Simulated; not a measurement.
All numbers below come from DFT PBE, scalar-relativistic, plane waves, PAW. All cells share a 420 eV cutoff and Γ-centred k meshes spaced about 0.3 Å⁻¹ or finer (0.25 for metals, 2π included). No spin polarisation in the final relaxations.

Temperature and zero-point effects are left out. All come from trial cells, and lower structures may exist.

Problem. Order these relaxed structures of HfNb2O5 by energy, lowest first, with the energy over the lowest of them.
A.

```cif
data_structure
_symmetry_space_group_name_H-M 'Cmcm'
_symmetry_Int_Tables_number 63
_cell_length_a 3.9211
_cell_length_b 9.7652
_cell_length_c 11.2910
_cell_angle_alpha 90.000
_cell_angle_beta 90.000
_cell_angle_gamma 90.000
_cell_volume 432.33
loop_
_atom_site_label
_atom_site_type_symbol
_atom_site_symmetry_multiplicity
_atom_site_Wyckoff_symbol
_atom_site_fract_x
_atom_site_fract_y
_atom_site_fract_z
_atom_site_occupancy
Hf1 Hf 4 c 0.00000 0.21634 0.75000 1
Nb1 Nb 8 f 0.50000 0.37870 0.53756 1
O1 O 8 f 0.00000 0.06077 0.63295 1
O2 O 8 f 0.00000 0.32737 0.92365 1
O3 O 4 c 0.50000 0.28226 0.75000 1
```

B.

```cif
data_structure
_symmetry_space_group_name_H-M 'Immm'
_symmetry_Int_Tables_number 71
_cell_length_a 2.8332
_cell_length_b 5.9087
_cell_length_c 10.0208
_cell_angle_alpha 90.000
_cell_angle_beta 90.000
_cell_angle_gamma 90.000
_cell_volume 167.75
loop_
_atom_site_label
_atom_site_type_symbol
_atom_site_symmetry_multiplicity
_atom_site_Wyckoff_symbol
_atom_site_fract_x
_atom_site_fract_y
_atom_site_fract_z
_atom_site_occupancy
Hf1 Hf 2 a 0.00000 0.00000 0.00000 1
Nb1 Nb 4 j 0.50000 0.00000 0.68670 1
O1 O 2 d 0.00000 0.50000 0.00000 1
O2 O 8 l 0.00000 0.28923 0.63964 1
```

Solution. A (0 meV/atom), B (199 meV/atom). Forms: A Cmcm; B Immm. Counting O atoms around Hf and Nb (those within 1.25 times the shortest such distance or 1.15 times the sum of covalent radii; a plus sign parts nearer from farther groups): A has Hf 6, Nb 4+2; B has Hf 8, Nb 1+6.

These runs have no spin–orbit coupling, which can matter for Hf. Cells relaxed within their symmetry can be saddle points. Some types were kept out of the candidates beforehand, so the set may lack a known form.

Time and hardware: 4 of the runs behind this (PBE cell relaxation; inputs of 8 to 16 atoms) took 4.2 to 22 min of wall time each, on one thread of Intel Xeon at 2.5 GHz (Skylake/Cascade Lake). Launch command: `dft run input.yaml --threads 1 --pin off --max-ram 2560MiB --backend cpu --events-out ev --progress --plain --runs-dir out`. The hosts were shared, so the times are rough. The program was a development build.
